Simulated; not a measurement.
The calculation used an electronic-structure code, DFT PBE, scalar-relativistic, plane waves, PAW. Cutoff 420 eV, Γ-centred meshes of about 0.25 Å⁻¹ or finer for metals and 0.3 Å⁻¹ for insulators (2π included), Gaussian smearing. Collinear spin where magnetic atoms keep a moment.

These are static total energies at zero pressure.

Compare these two cells of IrPt2, each relaxed at this level.

A. (no moments)

```
Ir Pt
1.0
    -1.39322    1.39322    5.90015
     1.39322   -1.39322    5.90015
     1.39322    1.39322   -5.90015
Ir Pt
1 2
Cartesian
  0.0000 0.0000 0.0000
  0.0000 0.0000 3.9775
  0.0000 0.0000 7.8228
```

B. (no moments)

```
Ir Pt
1.0
     2.79533    0.00000    0.00000
    -1.39766    2.42082    0.00000
     0.00000    0.00000    6.76420
Ir Pt
1 2
Direct
  0.00000 0.00000 0.00000
  0.33333 0.66667 0.32843
  0.66667 0.33333 0.67157
```

Problem. Which arrangement of the elements on these sites is preferred, and by what margin?

Solution. B is lower, by 14 meV/atom. The two share one framework of sites and differ in which element sits where. A has Ir and Pt ordered on fcc sites, space group I4/mmm (No. 139), 15.3 Å³/atom and no gap on its mesh; B has Ir and Pt ordered on fcc sites, space group P-3m1 (No. 164), 15.3 Å³/atom and no gap. Counting all near atoms (those within 1.25 times the shortest distance at each site), A and B both have Ir 12, Pt 12. Even the lower one lies +0.07 eV/atom against the reference forms of the elements (uncorrected), so neither is stable at this level. In A, Ir has 8 Pt at 2.75 Å and 4 Ir at 2.79 Å; Pt is surrounded by 4 Ir at 2.75 Å and 8 Pt at 2.79–2.85 Å. In B, Ir has 6 Pt at 2.75 Å and 6 Ir at 2.80 Å; around Pt lie 3 Ir at 2.75 Å and 9 Pt at 2.80–2.83 Å. Both come from trial cells of a structure search, whose lowest cell (P4/nmm, 15.3 Å³/atom) lies 54 meV/atom below the lower of the two.

The k mesh leaves some 4 meV/atom of noise in the energy of each metallic cell. These runs have no spin–orbit coupling, which can matter for Ir and Pt. Trial moments fell under 0.15 μB along the way in I4/mmm and P-3m1; another start might hold them. With atoms moved at random, B came back. A had no clear such test and can be a saddle point.

Wall time of the runs, where recorded: PBE single point (2 runs, 3 atoms), 5.8 to 12 s each; PBE cell relaxation (3 runs, 3 to 6 atoms), 75 s to 2 min each. They ran on one thread of Intel Xeon Platinum 8488C (Sapphire Rapids). Launch command: `dft run input.yaml --threads 1 --pin off --max-ram 2560MiB --backend cpu --events-out ev --progress --plain --runs-dir out`. The times give a sense of scale, and aren't a controlled comparison. The hosts were shared with other jobs. The program was a development build.
